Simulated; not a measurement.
## Equation of state of yttrium, bcc

Computed with an electronic-structure code, DFT, LDA (PW92), plane waves (420 eV) with PAW, scalar-relativistic. The PAW files were generated under PBE, with cores re-solved for the functional.

The cell is scaled uniformly from the relaxed one, with fractional coordinates and shape fixed. Energies are extrapolated to zero smearing, pressures are those at the given smearing. Magnetic state: spin not included.

| V (Å³/atom) | E − E₀ (meV/atom) | P (GPa) |
| --- | --- | --- |
| 26.390 | 65.7 | 6.69 |
| 27.590 | 26.8 | 4.09 |
| 28.790 | 5.8 | 1.89 |
| 29.989 | 0.0 | 0.02 |
| 31.189 | 7.2 | -1.57 |
| 32.388 | 25.4 | -2.93 |
| 33.588 | 52.9 | -4.08 |

(1) Fit a third-order Birch-Murnaghan equation.

Answers

(1) V₀ = 29.89 Å³/atom, B₀ = 44 GPa, B₀′ = 3.0.

Timing: 7 timed runs behind this took 0.44 to 0.63 s of wall time each (median 0.51 s), on 2 threads of Intel Xeon 6975P-C (Granite Rapids). The hosts were shared, and the program was a development build.
